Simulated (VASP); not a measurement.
# MgO: G0W0 on PBE, by k mesh and long-wave term of the screening

MgO, Fm-3m (no. 225), 2 atoms in the cell. PBE, GW; PAW potentials Mg_GW, O_GW (PBE set).

| k mesh | Long-wave term of the screening | Quasiparticle gap on the mesh (eV) | Gap of the starting point on the mesh (eV) | Quasiparticle gap at the zone centre (eV) | Starting gap at the zone centre (eV) | Correction of the gap between the band edges on the mesh (eV) | Time (s) |
|---|---|---|---|---|---|---|---|
| 3 × 3 × 3 | perturbation theory (k.p) | 7.19 | 4.81 | 7.19 | 4.81 | 2.38 | 4.6 |
| 3 × 3 × 3 | finite differences along k (LPEAD) | 7.53 | 4.81 | 7.53 | 4.81 | 2.72 | 5.1 |
| 4 × 4 × 4 | perturbation theory (k.p) | 7.33 | 4.84 | 7.33 | 4.84 | 2.48 | 6.1 |
| 4 × 4 × 4 | finite differences along k (LPEAD) | 7.42 | 4.84 | 7.42 | 4.84 | 2.58 | 6.3 |
| 6 × 6 × 6 | perturbation theory (k.p) | 7.35 | 4.85 | 7.35 | 4.85 | 2.50 | 18 |
| 6 × 6 × 6 | finite differences along k (LPEAD) | 7.36 | 4.85 | 7.36 | 4.85 | 2.51 | 18 |

Limits: rows 1, 2: the gaps are those between levels on the mesh, so a band edge that lies off it isn't seen; an odd mesh misses the points of the zone boundary, where band edges often lie; rows 3, 4, 5, 6: the gaps are those between levels on the mesh, so a band edge that lies off it isn't seen.

## Input of the first row

INCAR.step1:
```
SYSTEM = MgO
ALGO = Normal
EDIFF = 1E-8
ENCUT = 500
GGA = PE
ISMEAR = 0
KPAR = 4
LASPH = .True.
LCHARG = .False.
LREAL = .False.
LWAVE = .True.
NELM = 150
PREC = Accurate
SIGMA = 0.05
```

INCAR.step2, as INCAR.step1 but for:
```
- ALGO = Normal
- NELM = 150
+ ALGO = Exact
+ ISTART = 1
+ LOPTICS = .True.
+ NBANDS = 52
+ NELM = 1
```

INCAR.step3:
```
SYSTEM = MgO
ALGO = EVGW0
ENCUT = 500
ENCUTGW = 130
GGA = PE
ISMEAR = 0
ISTART = 1
KPAR = 4
LASPH = .True.
LCHARG = .False.
LREAL = .False.
LWAVE = .False.
NBANDS = 52
NBANDSGW = 8
NELMGW = 1
NOMEGA = 50
OMEGAMAX = 20
PREC = Accurate
PRECFOCK = Fast
SIGMA = 0.05
```

KPOINTS:
```
k-points
0
Gamma
  3 3 3
```

POSCAR:
```
MgO
1.0
    0.0000000000      2.0970013927      2.0970013927
    2.0970013927      0.0000000000      2.0970013927
    2.0970013927      2.0970013927      0.0000000000
Mg O
1 1
Direct
    0.0000000000      0.0000000000      0.0000000000
    0.5000000000      0.5000000000      0.5000000000
```

Commands (each step's output is kept before the next begins):
```
cat potpaw_PBE.64/Mg_GW/POTCAR potpaw_PBE.64/O_GW/POTCAR > POTCAR
cp INCAR.step1 INCAR
mpirun -np 4 vasp_std > vasp.out
cp INCAR.step2 INCAR
mpirun -np 4 vasp_std > vasp.out
cp INCAR.step3 INCAR
mpirun -np 4 vasp_std > vasp.out
```

Changes of the last row against the first:
```
(step 2)
+ LPEAD = True
(KPOINTS)
-  3 3 3
+  6 6 6
```

VASP 6.6.1 took 4.6 s on 4 cores (Intel Xeon 6975P-C (Granite Rapids)), a shared host.
